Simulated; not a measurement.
# ZrCu (F-43m): reference runs

Aim: a first look at ZrCu with PBE, on the cell as given and on a disturbed one.

Program: an electronic-structure code. These are calculated values, not measurements. Logs are shortened: lines on timing, memory, paths and dates and some standing lists are left out, and cuts for length are marked.

**1. The crystal as given**

Symmetry: F-43m, No. 216, cubic system. The conventional cell has a = 4.996 Å, b = 4.996 Å, c = 4.996 Å, α = 90.00°, β = 90.00°, γ = 90.00°. Zr (site symmetry -43m) is surrounded by 4 Cu at 2.16 Å. Cu (site symmetry -43m) has 4 Zr at 2.16 Å as nearest neighbours.

The cell was built by a generator and needn't be a form met in nature.

**2. Single point, PBE**

input.yaml reads:

```yaml
crystal:
  lattice:
    - [0.0, 2.49785583, 2.49785583]
    - [2.49785583, 0.0, 2.49785583]
    - [2.49785583, 2.49785583, 0.0]
  atoms:
    - { symbol: Zr, position: [0.0, 0.0, 0.0] }
    - { symbol: Cu, position: [0.25, 0.25, 0.25] }
kpoints:
  mp_grid: { grid: [9, 9, 9] }
scf:
  occupations: { method: fermi_dirac, width: 0.05 }
hamiltonian:
  xc: pbe
  pseudopotentials: { kind: all_electron, lapw: { basis_error: 0.001 } }
output:
  forces: true
  stress: true
  eigenvalues: true
  populations: true
```

Potentials or basis: all-electron LAPW, scalar-relativistic.

Run with:

```sh
dft run input.yaml --threads 1 --pin off --max-ram 3072MiB --backend cpu --events-out ev --progress --plain --runs-dir out
```

The log of the run:

```text
Warning: RAYON_NUM_THREADS=1 ignored (pool sized by the plan → 1); use --threads N
Zr: projections on atomic orbitals take those of the free atom 1s2 2s2 2p6 3s2 3p6 3d10 4s2 4p6 4d2 5s2, of charge +0.00 (hamiltonian.pseudopotentials.projection_atoms)
Cu: projections on atomic orbitals take those of the free atom 1s2 2s2 2p6 3s2 3p6 3d10 4s1, of charge +0.00 (hamiltonian.pseudopotentials.projection_atoms)
LAPW: plane waves up to 10.226 Å⁻¹, error target 1.0e-3 eV per atom; small_component_spin mean_spin; Cu in spheres of 1.122 Å, 19 of its electrons in bands, Dirac shells []; Zr in spheres of 1.041 Å, 30 of its electrons in bands, Dirac shells [] (how accurate: hamiltonian.pseudopotentials.lapw.basis_error, Limitations)
Engine: dft, aarch64-unknown-linux-gnu
Pseudopotentials: kind: all_electron
Pseudopotential: Zr, LAPW, valence charge 30, lapw/all_electron/scalar/gaussian/Zr, Koelling and Harmon's equation, gaussian nucleus
Pseudopotential: Cu, LAPW, valence charge 19, lapw/all_electron/scalar/gaussian/Cu, Koelling and Harmon's equation, gaussian nucleus
Functional definition: PBE
  parameter kappa = 0.804
  parameter beta = 0.06672455060314922
  exchange = pbe_x(kappa = kappa, mu = beta*pi^2/3)
  correlation = pbe_c(beta = beta)
Crystal: 2 atoms, lattice volume = 31.170 Å³
Basis set: ecut = 398.3879959496518 eV, 537 PW (Γ), exchange–correlation at level 2
Bands: 30, of which v1, the nominal top of the filled ones, is band 25 counted from 1 (24 counted from 0)
Symmetry: 24 space group operations
Space group: F-43m (ITA 216), of the structure as read, at distance tolerance 3.1e-5 Å
k-points: 35 of 729 (time reversal used)
Non-local potential: Zr, projectors of the file, none
Non-local potential: Cu, projectors of the file, none
Initial density: superposition of atomic densities (chi_scale 0.1, normalization cell, long waves kept (reshape's long-wave potential 0.00 eV rms))
Initial wavefunctions: plane waves of lowest kinetic energy (no species holds an atomic orbital)
Functional: x = pbe(κ = 0.804, μ = 0.2195149727645171), c = pbe(β = 0.06672455060314922)
iter 1 solved again at ethr=4.91e-3 eV; its pass at ethr=1.00e-1 eV (dr2=2.41e0 eV) is discarded
SCF iter   1: F=—  HF=-142958.195728 eV  |F-HF|=—  |Δ(HF+E_count)|=         —  Δρ=8.36e-2  dr2=2.41e0  ethr=4.91e-3  ⟨swp⟩=2.0  Hψ=6911  notcnv=0
preconditioner: auto → Kerker (q_TF=auto, 2.942 Å⁻¹)  [metal: Δε(μ)=0.025 eV  Ē_g=14.441 eV  σ=0.050 eV  W_gap=0.12  n_scr=14 (ndim 8)  ℏωp=30.5 eV  f_vac=0.000  D(μ)=3.28/eV (n_scr^D=58)]
SCF iter   2: F=—  HF=-142963.231548 eV  |F-HF|=—  |Δ(HF+E_count)|=    5.04e0  Δρ=7.56e-2  dr2=2.32e0  ethr=4.91e-3  ⟨swp⟩=3.0  Hψ=3498  notcnv=0
SCF iter   3: F=—  HF=-142957.365184 eV  |F-HF|=—  |Δ(HF+E_count)|=    5.87e0  Δρ=4.02e-2  dr2=6.76e-1  ethr=4.73e-3  ⟨swp⟩=2.1  Hψ=2770  notcnv=0
iter 4 solved again at ethr=4.23e-5 eV; its pass at ethr=1.38e-3 eV (dr2=2.07e-2 eV) is discarded
SCF iter   4: F=—  HF=-142956.256649 eV  |F-HF|=—  |Δ(HF+E_count)|=    1.11e0  Δρ=1.09e-2  dr2=2.08e-2  ethr=4.23e-5  ⟨swp⟩=2.0  Hψ=5323  notcnv=0
SCF iter   5: F=—  HF=-142956.254160 eV  |F-HF|=—  |Δ(HF+E_count)|=         —  Δρ=2.72e-3  dr2=3.61e-3  ethr=4.23e-5  ⟨swp⟩=2.0  Hψ=3072  notcnv=0
the basis was enlarged: its passes take 203.9 KiB over the memory plan, 1 of 1 planned eigensolver slots
SCF iter   6: F=—  HF=-142956.253220 eV  |F-HF|=—  |Δ(HF+E_count)|=   9.40e-4  Δρ=8.34e-4  dr2=3.57e-4  ethr=7.36e-6  ⟨swp⟩=2.0  Hψ=2917  notcnv=0
SCF iter   7: F=—  HF=-142956.253008 eV  |F-HF|=—  |Δ(HF+E_count)|=   2.12e-4  Δρ=5.44e-4  dr2=1.61e-4  ethr=7.29e-7  ⟨swp⟩=2.0  Hψ=2911  notcnv=0
SCF iter   8: F=—  HF=-142956.253057 eV  |F-HF|=—  |Δ(HF+E_count)|=   4.88e-5  Δρ=6.39e-4  dr2=1.82e-4  ethr=3.30e-7  ⟨swp⟩=2.0  Hψ=2911  notcnv=0  recentre
SCF iter   9: F=—  HF=-142956.252952 eV  |F-HF|=—  |Δ(HF+E_count)|=   1.06e-4  Δρ=2.04e-4  dr2=2.00e-5  ethr=3.30e-7  ⟨swp⟩=2.0  Hψ=2911  notcnv=0
SCF iter  10: F=—  HF=-142956.252944 eV  |F-HF|=—  |Δ(HF+E_count)|=   7.73e-6  Δρ=8.18e-5  dr2=2.92e-6  ethr=4.08e-8  ⟨swp⟩=2.0  Hψ=2911  notcnv=0
SCF iter  11: F=-142956.252942 eV  HF=-142956.252942 eV  |F-HF|=1.03e-7  |Δ(HF+E_count)|=   1.65e-6  Δρ=8.73e-6  dr2=2.92e-8  ethr=5.96e-9  ⟨swp⟩=2.0  Hψ=2911  notcnv=0
SCF 1 converged in 11 iterations: F = -142956.252942 eV  dr2 = 2.92e-8
SCF converged after 11 iterations
Free energy (F): -142956.252942 eV
Harris-Foulkes:  -142956.252942 eV  (|F-HF|=1.03e-7)
Internal energy: -142956.223777 eV  (E = F + TS)
E sigma→0 (E₀):  -142956.238360 eV
Entropy (-TS):   -0.029165 eV (-14.583 meV/atom)
Fermi energy:    18.456326 eV
--- Per-component energies (eV) ---
  E_band       = -4428.349653
  E_kinetic    = 146999.828330
  E_xc         = -4958.066146
  E_electrostatic = -284997.985961  (all electrons and nuclei)
  E_smearing   = -0.029165  (= −TS)
  E_closure    = 0.000000  (closes the sum)
  E_atoms      = -142950.343997  (free atoms, spherical and without spin; not in F)
  Σ components = -142956.252942   (vs F -142956.252942, Δ=0.00e0)
  Basis errors (estimates in eV, not in F): energy 4.4e-4 per atom: plane waves 3.9e-4 (2.3e-4 summed), levels above the bands 1.1e-68, relativity 2.7e-8, radial functions 4.4e-5, core shells 1.4e-9; eigenvalues (radial functions only) 8.2e-7; not estimated: angular momenta, meshes, grids; target (lapw.basis_error) 1.0e-3; muffin-tin radii Cu 1.122 Å, Zr 1.041 Å
--- Forces (eV/Å), atoms counted from 1 ---
  atom   1  Zr     0.00000000     0.00000000     0.00000000
  atom   2  Cu     0.00000000    -0.00000000    -0.00000000
  max |Σ_I F_I| component: 1.99e-16 eV/Å
--- Stress (GPa, compression-positive) ---
       81.197766      -0.000000       0.000000
       -0.000000      81.197766      -0.000000
        0.000000      -0.000000      81.197766
  P = ⅓ Tr σ = 81.1978 GPa (811.978 kbar)
--- Band table (eV; the first three rows and the last of 35) ---
  k-point 0: bands = ["-379.5244", "-292.4069", "-292.4069", "-292.4069", "-149.5629", "-149.5629", "-149.5487", "-149.5487", "-149.5487", "-96.6969", "-54.0868", "-54.0868", "-54.0868", "-30.0813", "-8.2400", "-8.2400", "-8.2400", "11.3239", "12.5371", "12.5371", "13.2188", "13.2188", "13.2188", "18.0129", "18.0129", "18.0129", "21.8027", "21.8027", "28.3576", "29.9806"]
  k-point 1: bands = ["-379.5244", "-292.4069", "-292.4069", "-292.4069", "-149.5629", "-149.5629", "-149.5487", "-149.5487", "-149.5487", "-96.6969", "-54.0873", "-54.0869", "-54.0869", "-30.0747", "-8.2879", "-8.2439", "-8.2439", "11.6250", "12.4995", "12.4995", "13.1774", "13.2495", "13.2495", "17.7575", "18.1455", "18.1455", "21.6675", "21.6675", "28.5744", "29.4919"]
  k-point 2: bands = ["-379.5244", "-292.4069", "-292.4069", "-292.4069", "-149.5629", "-149.5629", "-149.5487", "-149.5487", "-149.5487", "-96.6968", "-54.0884", "-54.0870", "-54.0870", "-30.0581", "-8.4066", "-8.2539", "-8.2539", "12.3584", "12.4631", "12.4631", "13.1536", "13.2591", "13.2591", "17.2463", "18.4391", "18.4391", "21.5214", "21.5214", "27.6010", "29.7024"]
  k-point 34: bands = ["-379.5244", "-292.4069", "-292.4069", "-292.4069", "-149.5629", "-149.5629", "-149.5487", "-149.5487", "-149.5487", "-96.6967", "-54.0906", "-54.0884", "-54.0879", "-30.0078", "-8.5230", "-8.4540", "-8.3373", "12.0363", "12.0977", "12.9313", "13.1025", "13.2875", "16.0720", "16.8127", "18.5088", "19.6421", "22.0761", "23.2198", "24.2567", "24.8031"]
--- Löwdin populations: 2 sites ---
  site symbol       q [e]
     0     Zr     40.4221
     1     Cu     28.4268
  spilling = 0.002189 (of n_electrons = 69.000000)
```

populations.tsv:

```text
# site	symbol	l	j	q
# orbitals = lowdin
# n_electrons = 69.000000
# spilling = 0.002189
# projection_atom_Zr: 1s2 2s2 2p6 3s2 3p6 3d10 4s2 4p6 4d2 5s2
# projection_atom_Cu: 1s2 2s2 2p6 3s2 3p6 3d10 4s1
0	Zr	0_1S	-	1.999996
0	Zr	0_2S	-	1.999796
0	Zr	0_3S	-	1.996323
0	Zr	0_4S	-	1.936730
0	Zr	0_5S	-	0.787729
0	Zr	1_2P	-	5.999999
0	Zr	1_3P	-	5.999843
0	Zr	1_4P	-	5.967932
0	Zr	2_3D	-	9.999969
0	Zr	2_4D	-	3.733807
1	Cu	0_1S	-	1.999960
1	Cu	0_2S	-	1.998012
1	Cu	0_3S	-	1.953943
1	Cu	0_4S	-	0.992741
1	Cu	1_2P	-	5.999968
1	Cu	1_3P	-	5.988701
1	Cu	2_3D	-	9.493493
```

Wall time 22 s (1 thread of Arm Neoverse V2, shared host); peak memory 0.33 GiB.

What came out:

| Quantity | Value |
| --- | --- |
| Free energy | -142956.2529 eV |
| Pressure | 81.2 GPa |
| Band gap on the k mesh | none (metal or under the smearing width) |
| Loewdin charges | Zr -0.42; Cu +0.57 e |

Caveat: the atomic charges don't sum to the cell's charge; the pressure on the cell as given is tens of GPa.

**3. Single point, PBE (atoms moved at random, drawn with an rms of 0.05 Å)**

Edit input.yaml of step 2 so:

```diff
@@ -6,4 +6,4 @@
   atoms:
-    - { symbol: Zr, position: [0.0, 0.0, 0.0] }
-    - { symbol: Cu, position: [0.25, 0.25, 0.25] }
+    - { symbol: Zr, position: [0.014187, -0.018407, 0.002474] }
+    - { symbol: Cu, position: [0.266744, 0.251552, 0.237239] }
 kpoints:
```

Potentials or basis: all-electron LAPW, scalar-relativistic.

Run with:

```sh
dft run input.yaml --threads 1 --pin off --max-ram 3072MiB --backend cpu --events-out ev --progress --plain --runs-dir out
```

The log of the run:

```text
Warning: RAYON_NUM_THREADS=1 ignored (pool sized by the plan → 1); use --threads N
Zr: projections on atomic orbitals take those of the free atom 1s2 2s2 2p6 3s2 3p6 3d10 4s2 4p6 4d2 5s2, of charge +0.00 (hamiltonian.pseudopotentials.projection_atoms)
Cu: projections on atomic orbitals take those of the free atom 1s2 2s2 2p6 3s2 3p6 3d10 4s1, of charge +0.00 (hamiltonian.pseudopotentials.projection_atoms)
LAPW: plane waves up to 10.552 Å⁻¹, error target 1.0e-3 eV per atom; small_component_spin mean_spin; Cu in spheres of 1.092 Å, 19 of its electrons in bands, Dirac shells []; Zr in spheres of 1.014 Å, 30 of its electrons in bands, Dirac shells [] (how accurate: hamiltonian.pseudopotentials.lapw.basis_error, Limitations)
[... 9 set-up lines as earlier in the session ...]
Crystal: 2 atoms, lattice volume = 31.170 Å³
Basis set: ecut = 424.2323334770671 eV, 609 PW (Γ), exchange–correlation at level 2
Bands: 30, of which v1, the nominal top of the filled ones, is band 25 counted from 1 (24 counted from 0)
Symmetry: 1 space group operations
Space group: P1 (ITA 1), of the structure as read, at distance tolerance 3.1e-5 Å
k-points: 365 of 729 (time reversal used)
[... 5 set-up lines as earlier in the session ...]
iter 1 solved again at ethr=5.54e-3 eV; its pass at ethr=1.00e-1 eV (dr2=2.71e0 eV) is discarded
SCF iter   1: F=—  HF=-142958.164308 eV  |F-HF|=—  |Δ(HF+E_count)|=         —  Δρ=8.95e-2  dr2=2.72e0  ethr=5.54e-3  ⟨swp⟩=2.0  Hψ=71766  notcnv=0
preconditioner: auto → Kerker (q_TF=auto, 2.942 Å⁻¹)  [metal: Δε(μ)=0.003 eV  Ē_g=14.456 eV  σ=0.050 eV  W_gap=0.01  n_scr=14 (ndim 8)  ℏωp=30.5 eV  f_vac=0.000  D(μ)=3.33/eV (n_scr^D=58)]
SCF iter   2: F=—  HF=-142962.961395 eV  |F-HF|=—  |Δ(HF+E_count)|=    4.80e0  Δρ=7.77e-2  dr2=2.43e0  ethr=5.54e-3  ⟨swp⟩=3.0  Hψ=36401  notcnv=0
SCF iter   3: F=—  HF=-142957.246077 eV  |F-HF|=—  |Δ(HF+E_count)|=    5.72e0  Δρ=3.98e-2  dr2=6.66e-1  ethr=4.97e-3  ⟨swp⟩=2.2  Hψ=28893  notcnv=0
iter 4 solved again at ethr=4.35e-5 eV; its pass at ethr=1.36e-3 eV (dr2=2.13e-2 eV) is discarded
SCF iter   4: F=—  HF=-142956.228161 eV  |F-HF|=—  |Δ(HF+E_count)|=    1.02e0  Δρ=1.14e-2  dr2=2.14e-2  ethr=4.35e-5  ⟨swp⟩=2.0  Hψ=55619  notcnv=0
SCF iter   5: F=—  HF=-142956.224291 eV  |F-HF|=—  |Δ(HF+E_count)|=         —  Δρ=2.28e-3  dr2=2.24e-3  ethr=4.35e-5  ⟨swp⟩=2.0  Hψ=32052  notcnv=0
the basis was enlarged: its passes take 198.9 KiB over the memory plan, 1 of 1 planned eigensolver slots
SCF iter   6: F=—  HF=-142956.223996 eV  |F-HF|=—  |Δ(HF+E_count)|=   2.96e-4  Δρ=7.62e-4  dr2=2.58e-4  ethr=4.58e-6  ⟨swp⟩=2.0  Hψ=30387  notcnv=0
SCF iter   7: F=—  HF=-142956.223783 eV  |F-HF|=—  |Δ(HF+E_count)|=   2.13e-4  Δρ=3.83e-4  dr2=7.75e-5  ethr=5.27e-7  ⟨swp⟩=2.2  Hψ=30412  notcnv=0
SCF iter   8: F=—  HF=-142956.223817 eV  |F-HF|=—  |Δ(HF+E_count)|=   3.40e-5  Δρ=4.81e-4  dr2=9.99e-5  ethr=1.58e-7  ⟨swp⟩=2.0  Hψ=30335  notcnv=0
SCF iter   9: F=—  HF=-142956.223760 eV  |F-HF|=—  |Δ(HF+E_count)|=   5.70e-5  Δρ=1.66e-4  dr2=1.26e-5  ethr=1.58e-7  ⟨swp⟩=2.0  Hψ=30335  notcnv=0
SCF iter  10: F=—  HF=-142956.223755 eV  |F-HF|=—  |Δ(HF+E_count)|=   5.46e-6  Δρ=6.43e-5  dr2=1.80e-6  ethr=2.56e-8  ⟨swp⟩=2.0  Hψ=30335  notcnv=0
SCF iter  11: F=-142956.223754 eV  HF=-142956.223754 eV  |F-HF|=8.58e-8  |Δ(HF+E_count)|=   9.21e-7  Δρ=9.17e-6  dr2=3.23e-8  ethr=3.68e-9  ⟨swp⟩=2.0  Hψ=30335  notcnv=0
SCF 1 converged in 11 iterations: F = -142956.223754 eV  dr2 = 3.23e-8
SCF converged after 11 iterations
Free energy (F): -142956.223754 eV
Harris-Foulkes:  -142956.223754 eV  (|F-HF|=8.58e-8)
Internal energy: -142956.196195 eV  (E = F + TS)
E sigma→0 (E₀):  -142956.209974 eV
Entropy (-TS):   -0.027559 eV (-13.779 meV/atom)
Fermi energy:    18.449948 eV
--- Per-component energies (eV) ---
  E_band       = -4428.730962
  E_kinetic    = 146999.909186
  E_xc         = -4958.084256
  E_electrostatic = -284998.021125  (all electrons and nuclei)
  E_smearing   = -0.027559  (= −TS)
  E_closure    = 0.000000  (closes the sum)
  E_atoms      = -142950.343997  (free atoms, spherical and without spin; not in F)
  Σ components = -142956.223754   (vs F -142956.223754, Δ=0.00e0)
  Basis errors (estimates in eV, not in F): energy 4.3e-4 per atom: plane waves 3.9e-4 (2.3e-4 summed), levels above the bands 9.8e-69, relativity 1.9e-7, radial functions 4.3e-5, core shells 3.6e-9; eigenvalues (radial functions only) 8.2e-7; not estimated: angular momenta, meshes, grids; target (lapw.basis_error) 1.0e-3; muffin-tin radii Cu 1.092 Å, Zr 1.014 Å
--- Forces (eV/Å), atoms counted from 1 ---
  atom   1  Zr     0.27226331    -0.45592202     0.75757682
  atom   2  Cu    -0.27226519     0.45592970    -0.75759129
  max |Σ_I F_I| component: 1.45e-5 eV/Å
--- Stress (GPa, compression-positive) ---
       81.697427      -9.914097       5.574374
       -9.914097      81.489756      -2.098442
        5.574374      -2.098442      80.980251
  P = ⅓ Tr σ = 81.3891 GPa (813.891 kbar)
--- Band table (eV; the first three rows and the last of 365) ---
  k-point 0: bands = ["-379.5307", "-292.4169", "-292.4121", "-292.4104", "-149.5692", "-149.5687", "-149.5594", "-149.5541", "-149.5515", "-96.7080", "-54.1715", "-54.0827", "-54.0405", "-30.0897", "-8.3216", "-8.2356", "-8.1890", "11.3241", "12.5203", "12.5380", "13.1837", "13.2063", "13.2441", "17.9381", "18.0203", "18.0886", "21.7787", "21.7985", "28.3325", "29.9076"]
  k-point 1: bands = ["-379.5307", "-292.4169", "-292.4121", "-292.4104", "-149.5692", "-149.5687", "-149.5594", "-149.5541", "-149.5515", "-96.7080", "-54.1715", "-54.0828", "-54.0408", "-30.0834", "-8.3283", "-8.2509", "-8.2240", "11.6260", "12.4901", "12.5116", "13.1569", "13.2376", "13.2625", "17.8000", "18.0843", "18.1439", "21.6443", "21.6614", "28.5646", "29.4552"]
  k-point 2: bands = ["-379.5307", "-292.4169", "-292.4121", "-292.4104", "-149.5692", "-149.5687", "-149.5594", "-149.5541", "-149.5515", "-96.7080", "-54.1717", "-54.0830", "-54.0418", "-30.0673", "-8.3814", "-8.3170", "-8.2465", "12.3695", "12.4588", "12.4951", "13.1590", "13.2570", "13.2642", "17.2376", "18.3898", "18.4078", "21.4949", "21.5061", "27.5633", "29.8099"]
  k-point 364: bands = ["-379.5307", "-292.4169", "-292.4121", "-292.4104", "-149.5692", "-149.5687", "-149.5594", "-149.5541", "-149.5515", "-96.7079", "-54.1733", "-54.0853", "-54.0412", "-30.0302", "-8.6336", "-8.3384", "-8.2524", "12.3427", "12.5864", "12.6531", "13.0295", "13.1078", "14.5970", "17.3437", "18.4292", "18.8701", "22.2335", "22.5785", "24.0764", "27.8591"]
--- Löwdin populations: 2 sites ---
  site symbol       q [e]
     0     Zr     40.4226
     1     Cu     28.4255
  spilling = 0.002202 (of n_electrons = 69.000000)
```

Wall time 3.8 min (1 thread of Arm Neoverse V2, shared host); peak memory 1.2 GiB.

What came out:

* Free energy: -142956.2238 eV
* Pressure: 81.4 GPa
* Largest force: 0.925 eV/Å
* Band gap on the k mesh: none (metal or under the smearing width)
* Loewdin charges: Zr -0.42; Cu +0.57 e

Forces in eV/Å, atoms in the order of the input:
```
Zr   0.272 -0.456  0.758
Cu  -0.272  0.456 -0.758
```

Levels at points of the mesh, in eV from the Fermi level:
| k point | band 21 | band 22 | band 23 | band 24 | band 25 | band 26 | band 27 | band 28 |
| --- | --- | --- | --- | --- | --- | --- | --- | --- |
| (0.00, 0.00, 0.00) | -5.27 | -5.24 | -5.21 | -0.51 | -0.43 | -0.36 | 3.33 | 3.35 |

Caveat: the atomic charges don't sum to the cell's charge; the cell as given lies far from equilibrium.
